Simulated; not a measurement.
# What moves the pressure of VO?

```
CELL_PARAMETERS angstrom
0.00000 2.12274 2.12274
2.12274 0.00000 2.12274
2.12274 2.12274 0.00000
ATOMIC_POSITIONS crystal
V 0.00000 0.00000 0.00000
O 0.50000 0.50000 0.50000
```

Atoms are numbered in the order listed.

The cell was built from the rocksalt type and relaxed in the same program, and has space group Fm-3m; it needn't be a known or the stable phase.

Semilocal functionals without U often leave such compounds metallic or with too small a gap, and the real magnetic order may differ.

Other magnetic orders may lie lower; this is the state that the run reached.

Theory: DFT, PBE, all-electron LAPW, scalar-relativistic.

Numerical set-up: a Γ-centred 13×13×13 k mesh, Fermi–Dirac smearing of 0.03 eV, basis error target 0.5 meV/atom, spin-polarised from start moments V1 1.5 μB.

In this reference run the pressure is 0.1 GPa (positive in compression). Each change below is made alone, on the same k mesh, with fractional coordinates held unless an atom is moved; x, y and z are the Cartesian axes.

Question: Order the changes by the shift of the pressure, most negative first.
A. x and y strained by +2 %, z held
B. volume scaled by 1.03
C. no spin polarisation
D. volume scaled by 0.97
E. functional pbesol
F. equal xy, yz and zx engineering shear strains of -1 %

Answer: E (-13.5 GPa), C (-9.8 GPa), A (-4.2 GPa), B (-2.9 GPa), F (-0.1 GPa), D (+3.5 GPa).

Run times: 7 timed runs behind this (inputs of 2 atoms) took 19 s to 2.8 min of wall time each (median 51 s), on one thread (processor not recorded). The program was a development build.
